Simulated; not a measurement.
Structure search: one BeZn3Te4 candidate

Computed with DFT PBE, scalar-relativistic, plane waves, PAW. Cutoff 420 eV, Gaussian smearing, Γ-centred meshes. Cell and atoms relax first on a coarse mesh, the cell is then made exact in the group found at 0.06 to 0.08 Å, and last on a converged mesh; the steps can't lower the symmetry of their start. No spin polarisation.

This trial cell of BeZn3Te4 was written down by chemical analogy (R3m, No. 160). Its size is a guess.

```
Be Zn Te
1.0
     2.10500    1.21532   13.73333
    -2.10500    1.21532   13.73333
     0.00000   -2.43064   13.73333
Be Zn Te
1 3 4
Direct
  0.00000 0.00000 0.00000
  0.25000 0.25000 0.25000
  0.75000 0.75000 0.75000
  0.50000 0.50000 0.50000
  0.93750 0.93750 0.93750
  0.18750 0.18750 0.18750
  0.68750 0.68750 0.68750
  0.43750 0.43750 0.43750
```

Energies over the elements count from the elements' standard structures at the same level, with no fitted energy shifts.

Task: What does it relax into?

Result: The symmetry stays R3m (No. 160). The volume per atom grows by 5.5 %, from 26.4 to 27.8 Å³. The shortest distance goes from 2.57 Å (Be–Te and Zn–Te) to 2.45 Å (Be–Te). Conventional cell: a = 4.282 Å, c = 42.008 Å. Be is surrounded by 4 Te at 2.45–2.58 Å; Zn on its first site has 4 Te at 2.65–2.66 Å; Zn on its second site is surrounded by 4 Te at 2.65–2.67 Å; around Zn on its third site lie 4 Te at 2.65–2.66 Å; Te on its first site has 1 Be at 2.45 Å and 3 Zn at 2.65 Å; 3 more sites not described.

```cif
data_structure
_symmetry_space_group_name_H-M 'P 1'
_symmetry_Int_Tables_number 1
_cell_length_a 14.2191
_cell_length_b 14.2191
_cell_length_c 14.2191
_cell_angle_alpha 17.319
_cell_angle_beta 17.319
_cell_angle_gamma 17.319
_cell_volume 222.31
loop_
_atom_site_label
_atom_site_type_symbol
_atom_site_fract_x
_atom_site_fract_y
_atom_site_fract_z
_atom_site_occupancy
Be1 Be 0.99978 0.99978 0.99978 1
Zn1 Zn 0.25235 0.25235 0.25235 1
Zn2 Zn 0.74727 0.74727 0.74727 1
Zn3 Zn 0.49988 0.49988 0.49988 1
Te1 Te 0.94152 0.94152 0.94152 1
Te2 Te 0.18902 0.18902 0.18902 1
Te3 Te 0.68368 0.68368 0.68368 1
Te4 Te 0.43650 0.43650 0.43650 1
```

Task: Give its energy and gap.

Result:

- Formation energy: −0.415 eV/atom
- Gap on the 6×6×6 mesh of the 8-atom cell: 1.45 eV

The last run used Gaussian smearing of 0.02 eV. Spin–orbit coupling, which can matter for Te, is left out. Kohn–Sham gaps at this level usually fall short of measured ones. The missing spin–orbit coupling can work the other way here. The reference form of Te is held partly by dispersion forces, which this level lacks. A structure relaxed within its symmetry needn't be a true minimum. Another cell of the same search, in I-42m, lies 18 meV/atom lower, so this cell isn't the stable form at this level.

Run times: 3 of the runs behind this (PBE cell relaxation; inputs of 8 atoms) took 68 to 91 s of wall time each, on one thread of Intel Xeon 6975P-C (Granite Rapids). Launch command: `dft run input.yaml --threads 1 --pin off --max-ram 2560MiB --backend cpu --events-out ev --progress --plain --runs-dir out`. The hosts were shared, and the program was a development build.
